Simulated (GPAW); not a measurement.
TiTe: relaxation of the atoms with PBE

The system is TiTe.

```
Ti Te
1.0
     0.00000    3.05007    3.05007
     3.11107    0.00000    3.05007
     3.11107    3.05007    0.00000
Ti Te
1 1
Direct
  0.50000 0.50000 0.50000
  0.00000 0.00000 0.00000
```

The cell comes from a database or a generator and needn't be the stable form of this composition.

The cell isn't the ideal one: strain = 0.02.

* Program: GPAW 26.7.0
* Task: relaxation of the atoms
* Functional: PBE
* Potentials or basis: GPAW PAW data sets (gpaw-data 1.2.1)
* Cutoff: 600 eV
* Basis: pw
* k mesh: 8 × 8 × 8
* Occupations: fermi-dirac, width 0.05 eV
* Spin: no spin polarisation
* Maxiter: 150
* Optimizer: BFGS
* Fmax: 0.02 eV/Å
* Max steps: 60
* Convergence: density=1e-05 forces=0.0001

| Item | Value |
| --- | --- |
| Band gap on the k mesh | none (metal or under the smearing width) |

Final structure:
```
Ti Te
1.0
     0.00000    3.05007    3.05007
     3.11107    0.00000    3.05007
     3.11107    3.05007    0.00000
Ti Te
1 1
Cartesian
  3.1111 3.0501 3.0501
  0.0000 0.0000 0.0000
```

Levels at points of the mesh, in eV from the Fermi level:
```csv
k point,band 5,band 6,band 7,band 8,band 9,band 10,band 11,band 12,band 13,band 14
"(0.00, 0.00, 0.00)",-12.48,-1.53,-1.53,-1.49,-0.50,-0.42,-0.42,-0.33,-0.31,1.34
"(0.00, 0.50, 0.50)",-11.53,-4.87,-2.86,-2.86,-1.26,-0.01,0.48,0.48,0.50,1.02
"(0.50, 0.50, 0.00)",-11.49,-4.85,-3.00,-2.88,-1.24,0.02,0.47,0.48,0.49,0.99
"(0.50, 0.50, 0.50)",-11.60,-5.61,-3.13,-3.12,0.25,0.26,0.40,2.06,2.23,2.35
```

Run time: 38 s on 1 thread of Arm Neoverse V1, with other jobs on the host, peak memory 0.19 GiB.

Caveat: the density grid can change from cell to cell, which puts small steps into energies and stress; the relaxation stopped at its first step, so nothing moved; the real-space grid changes only in steps as the cell moves. Spin-orbit coupling is left out, which matters for the levels of Te.
